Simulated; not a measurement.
Input

```yaml
crystal:
  lattice:
    - [3.6233159169, 0.0, 0.0]
    - [-1.8116579584, 3.13788363, 0.0]
    - [0.0, 0.0, 5.7739616593]
  atoms:
    - { symbol: Tb, position: [0.3333333333, 0.6666666667, 0.25], spin: 6.39 }
    - { symbol: Tb, position: [0.6666666667, 0.3333333333, 0.75], spin: 6.39 }
hamiltonian:
  xc: r2scan
  pseudopotentials:
    kind: paw
    paw:
      Tb: "pseudopotentials/Tb.paw"
basis:
  ecutwfc: 500
  fft_grid_basis: typed
kpoints:
  mp_grid: { grid: [13, 13, 7], shift: [0, 0, 0] }
magnetization:
  spin_polarized: true
scf:
  occupations: { method: fermi_dirac, width: 0.05 }
```

Output

```
Warning: where an SCF of this run starts from atoms to list the orders of its open shells, Tb (sites 0, 1, from 0) starts with 5.55 μB on its 4f shell and 0.55 μB on its 5d shell, in the place of the 6.39 μB that the deck gives it: its open shells can hold no more by Hund's first rule. To start from spheres of the given moment, type scf.initial_density.shell_occupations: []
Engine: dft, x86_64-unknown-linux-gnu
Pseudopotentials: kind: paw
Pseudopotential: Tb, paw, valence charge 19, recommended cutoff 500 eV (meta_gga) 
Functional definition: r2SCAN
  parameter k0 = 0.174
  parameter k1 = 0.065
  parameter a1 = 4.9479
  exchange = r2scan_x(k0 = k0, k1 = k1, a1 = a1)
  correlation = r2scan_c
Crystal: 2 atoms, lattice volume = 65.647 Å³
Basis set: ecut = 500 eV, 1713 PW (Γ), exchange–correlation on 108×108×180 points (64 copies of the dense FFT grid, shifted against one another)
Bands: 31, of which v1, the nominal top of the filled ones, is band 19 counted from 1 (18 counted from 0)
Symmetry: 24 space group operations
Space group: P63/mmc (ITA 194), of the structure as read, at distance tolerance 4.0e-5 Å
Magnetic group: BNS 194.263 (UNI 1493), of the structure as read, at distance tolerance 4.0e-5 Å
k-points: 84 of 1183
Non-local potential: Tb, projectors of the file, l = 0: 3, l = 1: 2, l = 2: 2, l = 3: 3
PAW form: soft (Blöchl's): semilocal exchange-correlation on the pseudo side does not see the compensation charge
PAW frozen core: Tb, regenerated for the run's functional (the file was generated under x = pbe(κ = 0.804, μ = 0.2195149727645171), c = pbe(β = 0.06672455060314922))
PAW one-centre angular grid: Tb, 2702 points (default); XC on 160 Gauss nodes
Initial density: superposition of atomic densities (chi_scale 0.1, normalization cell)
Starting moments: Σ|m| = 12.78 μB on 2 of 2 sites
Initial wavefunctions: pseudopotential atomic-orbital guess
Functional: x = r2scan, c = r2scan; τ floored in thin density (d = 2e-4 eV/Å³)
iter 1 solved again at ethr=2.41e-3 eV; its pass at ethr=3.10e-3 eV (dr2=9.16e-1 eV) is discarded
SCF iter   1: F=—  HF=-19911.412314 eV  |F-HF|=—  |Δ(HF+E_count)|=         —  Δρ=5.04e-2 (↑1.32e-2 ↓5.04e-2)  dr2=8.38e-1  dr2_τ=5.42e-3  dr2_m=5.60e-1  M=12.441 μB ∫|m|=12.441 μB  β_m=1.00  ethr=2.41e-3  ⟨swp⟩=2.7  Hψ=28673  notcnv=0
Mixer restart at iter 1: flushing history
spin=Collinear: Kerker preconditioning applied to the charge; magnetization (m = ρ↑ − ρ↓) channel mixes plain (no charge-response kernel on spin).
...
k-points: 84 of 1183 (time reversal used)
iter 1 solved again at ethr=2.63e-10 eV; its pass at ethr=2.63e-6 eV (dr2=3.33e-7 eV) is discarded
SCF iter   1: F=—  HF=-19913.579993 eV  |F-HF|=—  |Δ(HF+E_count)|=         —  Δρ=7.49e-6 (↑9.41e-7 ↓7.49e-6)  dr2=2.43e-8  dr2_τ=4.65e-11  dr2_m=9.10e-9  M=13.368 μB ∫|m|=13.417 μB  ethr=2.63e-10  ⟨swp⟩=1.7  Hψ=53087  notcnv=0
spin=Collinear: Kerker preconditioning applied to the charge; magnetization (m = ρ↑ − ρ↓) channel mixes plain (no charge-response kernel on spin).
SCF iter   2: F=—  HF=-19913.851811 eV  |F-HF|=—  |Δ(HF+E_count)|=   2.72e-1  Δρ=4.71e-3 (↑4.06e-3 ↓4.71e-3)  dr2=2.84e-2  dr2_τ=1.52e-4  dr2_m=9.62e-4  M=13.478 μB ∫|m|=13.524 μB  ethr=5.67e-6  ⟨swp⟩=1.1  Hψ=33182  notcnv=0
SCF iter   3: F=—  HF=-19913.852054 eV  |F-HF|=—  |Δ(HF+E_count)|=   2.44e-4  Δρ=1.44e-3 (↑1.78e-4 ↓1.44e-3)  dr2=4.68e-4  dr2_τ=4.07e-6  dr2_m=3.13e-4  M=13.546 μB ∫|m|=13.597 μB  ethr=2.63e-6  ⟨swp⟩=1.1  Hψ=16162  notcnv=0
SCF iter   4: F=—  HF=-19913.852428 eV  |F-HF|=—  |Δ(HF+E_count)|=   3.73e-4  Δρ=3.11e-4 (↑1.46e-4 ↓3.11e-4)  dr2=9.24e-5  dr2_τ=2.19e-7  dr2_m=7.06e-6  M=13.552 μB ∫|m|=13.604 μB  ethr=2.63e-6  ⟨swp⟩=1.0  Hψ=14997  notcnv=0
an SCF from an earlier converged SCF that another search, or another magnetic order, replaced, along what its orbitals showed of its open shells (or to have them read), with 12 of the crystal's symmetry operations given up, reached no lower state that the run goes on to. This is no proof of a minimum
SCF converged after 2 iterations
Magnetization: 13.5496 μB (25.7748 up, 12.2252 down)
Absolute magnetization: 13.6044 μB (∫|ρ↑−ρ↓|, with the PAW one-centre terms)
Spin contamination: 0.0640 ħ² per cell (⟨S²⟩ above its minimum at these occupations)
Per-site moments (μB) at R_I (Å): [(6.455220872282589, 1.4706534856615612), (6.455220872282589, 1.4706534856615612)]
Free energy (F): -19913.851940 eV
Harris-Foulkes:  -19913.851940 eV  (|F-HF|=2.33e-10)
Internal energy: -19913.829281 eV  (E = F + TS)
E sigma→0 (E₀):  -19913.840610 eV
Entropy (-TS):   -0.022659 eV (-11.330 meV/atom)
Fermi energy:    12.135332 eV
--- Per-component energies (eV) ---
  E_band       = -93.654892
  E_kinetic    = 709.030861
  E_local      = -5705.565113  (includes V_loc(G=0)·N_el)
  E_nonlocal   = 1309.458495
  E_hartree    = 2287.922786
  E_xc         = -362.166527
  E_vxc        = -454.448061  (∫ρ·V_xc dr)
  E_paw        = -13464.721670  (= ΣΔE_a)
  E_vpaw       = -553.734590  (= ΣTr[D̂ρ^β])
  E_aug_tail   = -0.000004  (compensation charges beyond the density's cutoff)
  E_vtau       = 25.757244  (kinetic-family band-sum trace: ∫τ·v_τ [+ j·A + Jᵃ·Aᵃ] dr)
  E_ewald      = -4688.625761
  E_core_change = 0.837652  (= ΣΔE_core)
  E_smearing   = -0.022659  (= −TS)
  E_closure    = 0.000000  (closes the sum)
  Σ components = -19913.851940   (vs F -19913.851940, Δ=0.00e0)
--- Band table (eV; the first three rows and the last of 252) ---
  k-point 0 ↑: bands = ["-36.4228", "-36.3596", "-12.6435", "-12.0834", "-12.0834", "-11.9849", "-11.9849", "-11.9484", "6.2557", "6.2598", "6.3321", "6.3321", "6.3489", "6.3489", "6.3586", "6.3586", "6.3835", "6.3879", "6.4074", "6.4074", "6.4850", "7.4993", "7.5655", "9.3430", "12.7363", "13.5689", "13.5689", "13.8473", "14.1983", "14.1983", "14.8481"]
  k-point 1 ↑: bands = ["-36.4197", "-36.3627", "-12.6112", "-12.0785", "-12.0785", "-11.9898", "-11.9898", "-11.9852", "6.2480", "6.2840", "6.3253", "6.3253", "6.3448", "6.3448", "6.3673", "6.3673", "6.3837", "6.3877", "6.4107", "6.4107", "6.6177", "7.4969", "7.5662", "9.2709", "12.5638", "13.4883", "13.4883", "13.6808", "14.0906", "14.0906", "15.0773"]
  k-point 2 ↑: bands = ["-36.4109", "-36.3715", "-12.5198", "-12.0869", "-12.0650", "-12.0650", "-12.0036", "-12.0036", "6.2423", "6.3017", "6.3179", "6.3179", "6.3333", "6.3333", "6.3843", "6.3848", "6.3848", "6.3871", "6.4146", "6.4146", "7.0297", "7.4940", "7.5680", "8.9754", "12.3243", "13.2579", "13.3900", "13.3900", "13.8383", "13.8383", "15.6160"]
  k-point 125 ↓: bands = ["-33.0045", "-33.0028", "-10.1243", "-10.1199", "-9.9772", "-9.9230", "-9.6496", "-9.6371", "11.2337", "11.2520", "11.6203", "11.7209", "12.1537", "12.2096", "12.5532", "12.5746", "12.5844", "12.7109", "12.8488", "12.9648", "13.4120", "13.4170", "13.4590", "13.5076", "13.5472", "13.5883", "14.0856", "14.1589", "15.6568", "16.2412", "18.2801"]
```

Open f shells have many self-consistent states, so the state found may not be the lowest.

Time and hardware: the run behind this (2 atoms in its input) took 4.9 min on 4 threads (processor not recorded). The program was a development build.
